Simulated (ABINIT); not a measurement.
The system is TiS.

```
CELL_PARAMETERS angstrom
3.60866 0.00000 0.00000
-1.80433 3.12519 0.00000
0.00000 0.00000 3.52187
ATOMIC_POSITIONS crystal
Ti 0.00000 0.00000 0.00000
S 0.66667 0.33333 0.50000
```

The cell comes from a database or a generator and needn't be the stable form of this composition.

| Property | Result |
| --- | --- |
| Program | ABINIT 10.8.3 (patched build) |
| Task | single point |
| Functional | PBE |
| Potentials or basis | JTH PAW PBE v2.0 |
| Cutoff | 544 eV |
| k mesh | 9 × 9 × 8 |
| Occupations | fermi-dirac, width 0.05 eV |
| Spin | no spin polarisation |

On this cell: pressure -21.4 GPa; largest force under 0.003 eV/Å; band gap on the k mesh none (metal or under the smearing width).

The same run follows on a disturbed copy (atoms moved at random, drawn with an rms of 0.05 Å):

```
CELL_PARAMETERS angstrom
3.60866 0.00000 0.00000
-1.80433 3.12519 0.00000
0.00000 0.00000 3.52187
ATOMIC_POSITIONS crystal
Ti 0.00933 0.00362 0.98498
S 0.64985 0.32901 0.50598
```

Task: What does the disturbed cell give?

Result: The energy (extrapolated to zero smearing) moves by +6.1 meV/atom; pressure -21.0 GPa; largest force 0.283 eV/Å; band gap on the k mesh none (metal or under the smearing width).

Forces in eV/Å, atoms in the order of the input:
```
Ti  -0.269 -0.083  0.030
S    0.269  0.083 -0.030
```

Stress tensor (GPa, compression positive):
```
-19.80  -0.36  -0.41
 -0.36 -19.61  -0.16
 -0.41  -0.16 -23.61
```

Caveats: so large a pressure means that the cell lies far from this level's equilibrium, or that cutoff or potentials fall short (some runs).

Of two timed runs behind this (PBE single point; inputs of 2 atoms), the shorter took 19 s of wall time and the longer 99 s, on one thread of Intel Xeon 6975P-C (Granite Rapids). Launch command: `abinit run.abi > log 2>&1`. The hosts were shared, so the times are rough.
